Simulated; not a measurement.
**Zone-centre phonons of Ga2SbP at 10 GPa: input and output**

These are results of DFT PBEsol, scalar-relativistic, plane waves, PAW, not measurements.

Launched with:
```bash
dft run input.yaml --threads 2 --pin off --max-ram 7168MiB --backend cpu --events-out ev --progress --plain --runs-dir out
```

Input (bare energies are in eV):
```yaml
crystal:
  lattice:
    - [3.8919553795, 0.0, 0.0]
    - [-1.9459776897, 3.3705322291, 0.0]
    - [0.0, 0.0, 6.5154567044]
  atoms:
    - { symbol: Ga, position: [0.0, 0.0, 0.5280897492] }
    - { symbol: Ga, position: [0.6666666667, 0.3333333333, -0.0235052651] }
    - { symbol: Sb, position: [0.6666666667, 0.3333333333, 0.366286408] }
    - { symbol: P, position: [0.0, 0.0, 0.8771291077] }
basis:
  ecutwfc: 420
kpoints:
  mp_grid: { grid: [12, 12, 8] }
hamiltonian:
  xc: pbesol
scf:
  occupations: { method: fermi_dirac, width: 0.15 }
output:
  eigenvalues: true
phonons:
  method: dfpt
  eigenvectors: true
```

Results section of the output:
```
--- Phonons (Γ-DFPT): 8 representative perturbations + reference, on 320 of 1152 k-points (Σ response iterations 29) ---
  k mesh reduced under 2 symmetry operations, with k and −k counted as one. Each operation leaves every solved perturbation unchanged. A smaller set is not used because it would not reduce the number of displacements ...
  ASR residual: 3.146e-5 → 0.000e0 eV/Å²; symmetrization residual: 1.783e-5 eV/Å²
  ASR residual per site (eV/Å²): 1.13e-5 3.15e-5 6.90e-6 2.37e-5
  Γ frequencies (cm⁻¹): 0.00 0.00 0.00 22.17 22.17 206.52 245.05 257.11 257.11 361.88 361.88 393.23
  non-analytic LO–TO correction: not included (Born effective charges unavailable; polar crystals: no LO–TO splitting at Γ)
```

It took 3.2 min on 2 threads of Intel(R) Xeon(R) 6975P-C (Granite Rapids) (shared host), peak memory 2.9 GiB.

The cell was built by swapping an element in a database structure (itself possibly hypothetical) and relaxing; it need not be the stable form of this composition. In a metal, frequencies and elastic constants depend on the k mesh and the smearing, soft modes and shear constants most. Spin–orbit coupling is left out, which matters for heavy elements. A semilocal functional can close a gap that the real compound has.